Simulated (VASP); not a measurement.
# BeH2 (I-43m) in VASP: a series of runs, part 2 of 2

VASP 6.6.1. The steps go on from the part before.

## Step 3: Single point, r2SCAN

POSCAR

```
BeH2
1.0
   -3.5799452587      3.5799452587      3.5799452587
    3.5799452587     -3.5799452587      3.5799452587
    3.5799452587      3.5799452587     -3.5799452587
Be H
6 12
Direct
    0.2500000000      0.7500000000      0.5000000000
    0.5000000000      0.7500000000      0.2500000000
    0.2500000000      0.5000000000      0.7500000000
    0.7500000000      0.2500000000      0.5000000000
    0.5000000000      0.2500000000      0.7500000000
    0.7500000000      0.5000000000      0.2500000000
    0.2664672426      0.7103106060      0.2664672426
    0.2896893940      0.5561566366      0.5561566366
    0.4438433634      0.0000000000      0.7335327574
    0.0000000000      0.7335327574      0.4438433634
    0.4438433634      0.7335327574      0.0000000000
    0.7335327574      0.0000000000      0.4438433634
    0.5561566366      0.5561566366      0.2896893940
    0.0000000000      0.4438433634      0.7335327574
    0.2664672426      0.2664672426      0.7103106060
    0.5561566366      0.2896893940      0.5561566366
    0.7103106060      0.2664672426      0.2664672426
    0.7335327574      0.4438433634      0.0000000000
```

INCAR.step1

```
SYSTEM = BeH2
ALGO     = Normal         ! electronic algorithm
EDIFF    = 1E-4           ! SCF threshold, eV
ENCUT    = 520            ! plane-wave cutoff, eV
GGA      = PE             ! functional
ISMEAR   = 0              ! smearing method
LASPH    = .True.         ! aspherical terms in the spheres
LCHARG   = .False.        ! write CHGCAR
LREAL    = Auto         
LWAVE    = .True.         ! write WAVECAR
NBANDS   = 27             ! bands
NELM     = 100            ! most SCF steps
PREC     = Accurate       ! precision mode
SIGMA    = 0.02           ! smearing width, eV
```

INCAR.step2

```
SYSTEM = BeH2
ALGO     = Normal         ! electronic algorithm
EDIFF    = 1E-6           ! SCF threshold, eV
ENCUT    = 520            ! plane-wave cutoff, eV
ISIF     = 2              ! what is computed and relaxed
ISMEAR   = 0              ! smearing method
ISTART   = 1            
LASPH    = .True.         ! aspherical terms in the spheres
LCHARG   = .False.        ! write CHGCAR
LMIXTAU  = .True.       
LREAL    = Auto         
LWAVE    = .False.        ! write WAVECAR
METAGGA  = R2SCAN         ! meta-GGA
NBANDS   = 27             ! bands
NELM     = 100            ! most SCF steps
PREC     = Accurate       ! precision mode
SIGMA    = 0.02           ! smearing width, eV
```

KPOINTS

```
k-points
0
Gamma
  6 6 6
  0 0 0
```

Potentials or basis: VASP PAW PBE potentials, release 64 (Be, H).

The run is started by

```sh
$ cat potpaw_PBE.64/Be/POTCAR potpaw_PBE.64/H/POTCAR > POTCAR
$ cp INCAR.step1 INCAR
$ mpirun -np 1 vasp_std > vasp.out
$ cp INCAR.step2 INCAR
$ mpirun -np 1 vasp_std > vasp.out
```

OUTCAR:

```text
SYSTEM = BeH2
   EDIFF = 1E-6
   ENCUT = 520
   ISIF = 2
   ISMEAR = 0
   ISTART = 1
   LASPH = .True.
   LREAL = Auto
   METAGGA = R2SCAN
   NELM = 100
   PREC = Accurate

 ion  position               nearest neighbor table
   1  0.250  0.750  0.500-   8 1.43   9 1.43   7 1.43  10 1.43
   2  0.500  0.750  0.250-   7 1.43  12 1.43  13 1.43  11 1.43
   3  0.250  0.500  0.750-   8 1.43  11 1.43  15 1.43  14 1.43
   4  0.750  0.250  0.500-  14 1.43  16 1.43  12 1.43  17 1.43
   5  0.500  0.250  0.750-  15 1.43  16 1.43  18 1.43   9 1.43
   6  0.750  0.500  0.250-  10 1.43  13 1.43  17 1.43  18 1.43
   7  0.266  0.710  0.266-   2 1.43   1 1.43
   8  0.290  0.556  0.556-   1 1.43   3 1.43
   9  0.444  0.000  0.734-   1 1.43   5 1.43
  10  0.000  0.734  0.444-   6 1.43   1 1.43
  11  0.444  0.734  0.000-   3 1.43   2 1.43
  12  0.734  0.000  0.444-   2 1.43   4 1.43
  13  0.556  0.556  0.290-   2 1.43   6 1.43
  14  0.000  0.444  0.734-   4 1.43   3 1.43
  15  0.266  0.266  0.710-   3 1.43   5 1.43
  16  0.556  0.290  0.556-   4 1.43   5 1.43
  17  0.710  0.266  0.266-   6 1.43   4 1.43
  18  0.734  0.444  0.000-   5 1.43   6 1.43

  LATTYP: Found a body centered cubic cell.
 ALAT       =     7.1598905174

  Lattice vectors:

 A1 = (  -3.5799452587,   3.5799452587,   3.5799452587)
 A2 = (   3.5799452587,  -3.5799452587,   3.5799452587)
 A3 = (   3.5799452587,   3.5799452587,  -3.5799452587)

Analysis of symmetry for initial positions (statically):
=====================================================================
 Subroutine PRICEL returns:
 Original cell was already a primitive cell.

 Routine SETGRP: Setting up the symmetry group for a
 body centered cubic supercell.

 Subroutine GETGRP returns: Found 24 space group operations
 (whereof 24 operations were pure point group operations)
 out of a pool of 48 trial point group operations.

The static configuration has the point symmetry T_d .

Analysis of symmetry for dynamics (positions and initial velocities):
=====================================================================
[... 160 lines left out ...]
   AEXX    =    0.0000 exact exchange contribution
   IVDW    =     0    specifies the selected vdW correction
   LEPSILON=     F    determine dielectric tensor
   LRPA    =     F    only Hartree local field effects (RPA)
 non-spin polarized calculation
 Gauss-broadening in eV      SIGMA  =   0.02
  energy-cutoff  :      520.00
  volume of cell :      183.52
 maximum number of plane-waves:      4964
 NGX is ok and might be reduce to    48
   NGX = 23   NGY = 23   NGZ = 23

 number of electron      24.0000003 magnetization

 Free energy of the ion-electron system (eV)
  ---------------------------------------------------
  ext. energy  EPLUGINS =         0.00000000
  ---------------------------------------------------
  free energy    TOTEN  =       -68.73363159 eV

  energy without entropy =      -68.73363159  energy(sigma->0) =      -68.73363159

 E-fermi :  -3.3912     XC(G=0):  -7.0047

 val. band max:       -3.4980132911   @ k =   0.5000   0.5000   0.5000
 cond. band min:       2.2838592737   @ k =  -0.3333   0.3333   0.3333
 fundamental gap:      5.7818725647
 Fermi energy:        -3.3911865675

 k-point     1 :       0.0000    0.0000    0.0000
  band No.  band energies     occupation
      1      -9.9370      2.00000
      2      -6.7871      2.00000
      3      -6.7871      2.00000
      4      -6.7871      2.00000
      5      -6.2938      2.00000
      6      -6.2938      2.00000
[... 421 lines left out ...]
     23       6.9440      0.00000
     24       7.4973      0.00000
 [bands above 24 left out]

------------------------ aborting loop because EDIFF is reached ----------------------------------------

  FORCE on cell =-STRESS in cart. coord.  units (eV):
  Direction    XX          YY          ZZ          XY          YZ          ZX
  --------------------------------------------------------------------------------------
  -------------------------------------------------------------------------------------
  Total       -0.4643804     -0.4643804     -0.4643804      0.0000000     -0.0000000      0.0000000
  in kB       -4.0541080     -4.0541080     -4.0541080      0.0000000     -0.0000000      0.0000000
  external PRESSURE =      -4.0541080 kB  Pullay stress =       0.0000000 kB

 VOLUME and BASIS-vectors are now :
 -----------------------------------------------------------------------------
  energy-cutoff  :      520.00
  volume of cell :      183.52
      direct lattice vectors                 reciprocal lattice vectors
    -3.579945259  3.579945259  3.579945259     0.000000000  0.139666940  0.139666940
     3.579945259 -3.579945259  3.579945259     0.139666940  0.000000000  0.139666940
     3.579945259  3.579945259 -3.579945259     0.139666940  0.139666940  0.000000000

 POSITION                                       TOTAL-FORCE (eV/Angst)
 -----------------------------------------------------------------------------------
      3.57995      0.00000      1.78997        -0.000000     -0.000000      0.000000
      1.78997      0.00000      3.57995        -0.000000     -0.000000      0.000000
      3.57995      1.78997      0.00000        -0.000000     -0.000000      0.000000
      0.00000      3.57995      1.78997        -0.000000     -0.000000      0.000000
      1.78997      3.57995      0.00000        -0.000000     -0.000000      0.000000
      0.00000      1.78997      3.57995        -0.000000     -0.000000      0.000000
[... 10 lines left out ...]
     -0.63500      2.54287      2.54287         0.027892      0.018547      0.018547
     -1.03707      1.03707      4.21494         0.018547     -0.018547     -0.027892
 -----------------------------------------------------------------------------------
    total drift:                                0.000001      0.000001      0.000001

  FREE ENERGIE OF THE ION-ELECTRON SYSTEM (eV)
  ---------------------------------------------------
  free  energy   TOTEN  =       -68.7336315880 eV

  energy  without entropy=      -68.7336315880  energy(sigma->0) =      -68.73363159
```

OUTCAR.step1:

```text
SYSTEM = BeH2
   EDIFF = 1E-4
   ENCUT = 520
   GGA = PE
   ISMEAR = 0
   LASPH = .True.
   LREAL = Auto
[... 697 lines left out ...]
      0.00000      1.78997      3.57995        -0.000000     -0.000000     -0.000000
[... 10 lines left out ...]
     -0.63500      2.54287      2.54287        -0.013965     -0.004122     -0.004122
     -1.03707      1.03707      4.21494        -0.004122      0.004122      0.013965
 -----------------------------------------------------------------------------------
    total drift:                                0.000001      0.000001      0.000001

  FREE ENERGIE OF THE ION-ELECTRON SYSTEM (eV)
  ---------------------------------------------------
  free  energy   TOTEN  =       -63.9632433006 eV

  energy  without entropy=      -63.9632433006  energy(sigma->0) =      -63.96324330
```

OSZICAR.step1:

```text
N       E                     dE             d eps       ncg     rms          rms(c)
DAV:   1     0.189753220656E+02    0.18975E+02   -0.86567E+03   864   0.699E+02
DAV:   2    -0.632976460425E+02   -0.82273E+02   -0.79275E+02  1073   0.128E+02
DAV:   3    -0.681113797983E+02   -0.48137E+01   -0.47891E+01  1168   0.309E+01
DAV:   4    -0.681566142004E+02   -0.45234E-01   -0.45215E-01  1080   0.312E+00
DAV:   5    -0.681572115094E+02   -0.59731E-03   -0.59727E-03  1159   0.334E-01    0.115E+01
DAV:   6    -0.653651373698E+02    0.27921E+01   -0.89875E-01   967   0.362E+00    0.644E+00
DAV:   7    -0.639081395709E+02    0.14570E+01   -0.21133E+00   996   0.584E+00    0.893E-01
DAV:   8    -0.639618826867E+02   -0.53743E-01   -0.11606E-01   951   0.122E+00    0.372E-01
DAV:   9    -0.639600342076E+02    0.18485E-02   -0.45802E-03  1162   0.272E-01    0.138E-01
DAV:  10    -0.639632722044E+02   -0.32380E-02   -0.21795E-03   885   0.201E-01    0.294E-02
DAV:  11    -0.639632433006E+02    0.28904E-04   -0.13210E-04   873   0.495E-02
   1 F= -.63963243E+02 E0= -.63963243E+02  d E =-.328208E-11
```

Run time: 5.4 min. Hardware: 1 thread of Intel Xeon Platinum 8259CL at 2.50GHz (Skylake/Cascade Lake), shared host; peak memory 0.36 GiB.

What came out:

```yaml
Free_energy: -68.7336 eV
Pressure: -0.4 GPa
Largest_force: 0.038 eV/Å
Band_gap_on_the_k_mesh: 5.78 eV, indirect (least direct gap 5.95 eV)
```

Forces on the atoms (eV/Å):
```
Be   0.000  0.000  0.000
Be   0.000  0.000  0.000
Be   0.000  0.000  0.000
Be   0.000  0.000  0.000
Be   0.000  0.000  0.000
Be   0.000  0.000  0.000
H    0.019  0.028  0.019
H    0.028 -0.019 -0.019
H   -0.019 -0.028  0.019
H   -0.028  0.019 -0.019
H   -0.019  0.019 -0.028
H    0.019 -0.028 -0.019
H   -0.019 -0.019  0.028
H   -0.028 -0.019  0.019
H    0.019  0.019  0.028
H   -0.019  0.028 -0.019
H    0.028  0.019  0.019
H    0.019 -0.019 -0.028
```

Caveat: the PAW data sets were made with another functional, which shifts forces and pressure a little. A k mesh can miss the band edges.
